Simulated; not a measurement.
Tl, omega (AlB2-type): geometry optimisation

Level of theory: DFT, PBEsol, plane waves (420 eV) with PAW, scalar-relativistic. The PAW files were generated under PBE, with cores re-solved for the functional.

k-point mesh 7×7×10, Fermi-Dirac smearing 0.1 eV, no spin polarisation. Cell and atoms relax.

Starting structure:

```
Tl
1.0
     5.41113    0.00000    0.00000
    -2.70557    4.68618    0.00000
     0.00000    0.00000    3.31703
Tl
3
Direct
  0.00000 0.00000 0.00000
  0.33333 0.66667 0.50000
  0.66667 0.33333 0.50000
```

Task: The pressure at the start is 1.0 GPa. By how much does the volume change?

Result: From 28.04 to 28.77 Å³ per atom, 2.6 %. The final cell has a = 5.449 Å, c = 3.357 Å (c/a = 0.616).

Task: How much energy does the relaxation gain?

Result: 2.3 meV per atom.

The PBEsol relaxation behind this (3 atoms in its input) needed 7 s of wall time on 2 threads of Arm Neoverse V2. The host was shared with other jobs. The program was a development build.
